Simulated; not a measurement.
Convergence notes, G0W0 on TlF (zincblende)

Zincblende TlF, relaxed with r2SCAN; one-shot G0W0 without spin-orbit coupling. Values at 0 K without nuclear motion; spin polarisation is off, and the phase may be a hypothetical one.

```yaml
crystal:
  lattice:
    - [0.00000, 3.01289, 3.01289]
    - [3.01289, 0.00000, 3.01289]
    - [3.01289, 3.01289, 0.00000]
  atoms:
    - { symbol: Tl, position: [0.00000, 0.00000, 0.00000] }
    - { symbol: F, position: [0.25000, 0.25000, 0.25000] }
```

Gaps are read over the mesh points alone. G0W0 here is at a finite number of bands, screening cutoff and k mesh, not at the basis limit.
```
 start       potentials      frequency model   mesh  empty bands  screening cutoff (eV)  Kohn-Sham gap (eV)  G0W0 gap (eV)        rough cost
   PBE              PAW  contour deformation  4×4×4           88                     80                3.02           4.46   14 core-seconds
   PBE              PAW  contour deformation  4×4×4          205                    140                3.02           4.58   50 core-seconds
   PBE              PAW  contour deformation  4×4×4          377                    210                3.02           4.69    4 core-minutes
 HSE06              PAW  contour deformation  4×4×4          205                    140                3.94           5.16  2.1 core-minutes
   LDA              PAW  contour deformation  4×4×4          205                    140                2.89           4.64   60 core-seconds
r2SCAN              PAW  contour deformation  4×4×4          205                    140                3.31           4.77   60 core-seconds
   PBE              PAW     Godby-Needs pole  4×4×4          205                    140                3.02           4.53   80 core-seconds
   PBE              PAW  contour deformation  6×6×6           88                     80                3.02           4.46   70 core-seconds
   PBE  norm-conserving  contour deformation  4×4×4          205                    140                3.02           4.54  2.3 core-minutes
```

G0W0 moves the gap on the mesh from 3.02 eV (PBE) to 4.69 eV (W to X). Renormalisation factors Z lie between 0.66 and 0.83.

Raising bands and cutoff together moves the gap by +0.12 eV (80 to 140 eV), then +0.11 eV (140 to 210 eV); the last step is still large, so the basis limit isn't reached. Starting from HSE06 (3.94 eV against PBE's 3.02 eV) gives 5.16 eV, +0.58 eV from G0W0@PBE at the same screening cutoff. Starting from LDA (2.89 eV against PBE's 3.02 eV) gives 4.64 eV, +0.06 eV from G0W0@PBE at the same screening cutoff. Starting from r2SCAN (3.31 eV against PBE's 3.02 eV) gives 4.77 eV, +0.19 eV from G0W0@PBE at the same screening cutoff. The Godby-Needs plasmon pole differs from contour deformation by -0.05 eV. A 6×6×6 mesh in place of 4×4×4 changes the opening over PBE by 0.00 eV (the gap on the mesh by 0.00 eV). Norm-conserving potentials (wave cutoff 1320 eV against 420 eV) shift the quasiparticle gap by -0.04 eV and the PBE gap by 0.00 eV. r2SCAN runs take a wave cutoff of 500 eV.

With a shallow d shell on the cation, G0W0 converges slowly in bands and cutoff, so these values are in doubt.

Hardware used for the timed runs behind this: 2 threads of Intel Xeon Platinum 8375C (Ice Lake). The hosts were shared with other jobs. The program was a development build.
